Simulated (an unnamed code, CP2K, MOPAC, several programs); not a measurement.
Energy against volume for CsBr (NiAs type), at fixed shape and fractional coordinates, computed by several methods (PBE and r2SCAN, where shown, with plane waves in the unnamed code); the cell shown is that of r2SCAN. With free coordinates or axes held, a curve is too stiff, and on another method's shape its minimum isn't the method's own volume. It is hexagonal, P6_3/mmc (No. 194); conventional cell a = 5.036 Å, c = 8.879 Å, 48.75 Å³ an atom. Cs is surrounded by 6 Br at 3.66 Å; Br is surrounded by 6 Cs at 3.66 Å. The calculation is spin-unpolarised, and the structure need not be a phase that has been made. Energies count from each curve's lowest point; fits are third-order Birch-Murnaghan.

```yaml
crystal:
  lattice:
    - [5.03573, 0.00000, 0.00000]
    - [-2.51787, 4.36107, 0.00000]
    - [0.00000, 0.00000, 8.87862]
  atoms:
    - { symbol: Cs, position: [0.00000, 0.00000, 0.00000] }
    - { symbol: Cs, position: [0.00000, 0.00000, 0.50000] }
    - { symbol: Br, position: [0.33333, 0.66667, 0.25000] }
    - { symbol: Br, position: [0.66667, 0.33333, 0.75000] }
```

PM7 (MOPAC), on the shape of the cell shown, as a cluster of 16 atoms at the zone centre:
```tsv
V (Å³/atom)	E (meV/atom)
42.897	0.00
45.822	5.58
48.746	42.36
51.671	100.80
54.596	174.39
```
V₀ = 43.89 Å³ an atom and B₀ = 32 GPa. The lowest point lies at an end of the range, so the fit is barely bracketed.

light PBE (260 eV and a coarse mesh), on the shape of the cell shown:
```csv
V (Å³/atom),E (meV/atom)
44.847,23.80
46.796,8.73
48.746,1.98
50.696,0.00
52.646,2.62
54.596,9.00
```
V₀ = 50.37 Å³ an atom and B₀ = 10 GPa.

Q: PBE/SZV (CP2K), on the shape of the cell shown, gives
```
V (Å³/atom)  E (meV/atom)
     42.897        130.36
     45.822         62.74
     48.746         23.49
     51.671          4.49
     54.596          0.00
```
What equilibrium volume and bulk modulus follow?

A: V₀ = 54.23 Å³ an atom and B₀ = 11 GPa. The lowest point lies at an end of the range, so the fit is barely bracketed.

PBE/DZVP (CP2K), on the shape of the cell shown:
```
V (Å³/atom)  E (meV/atom)
     42.897         58.07
     45.822         19.92
     48.746          2.66
     51.671          0.00
     54.596          7.59
```
V₀ = 50.83 Å³ an atom and B₀ = 11 GPa.

r2SCAN, on the shape of its own relaxed cell:
```csv
V (Å³/atom),E (meV/atom)
45.822,7.79
47.284,1.90
48.746,0.00
50.209,1.41
51.671,5.58
```
V₀ = 48.81 Å³ an atom and B₀ = 12 GPa.

Wall time of the runs, where recorded: PBE single point in the unnamed code (6 runs, 4 atoms), 2.1 to 3 s each on 2 threads; r2SCAN single point in the unnamed code (5 runs, 4 atoms), 13 to 17 s each on 2 threads. They ran on AMD EPYC 7571. The hosts were shared with other jobs. The unnamed code was a development build.
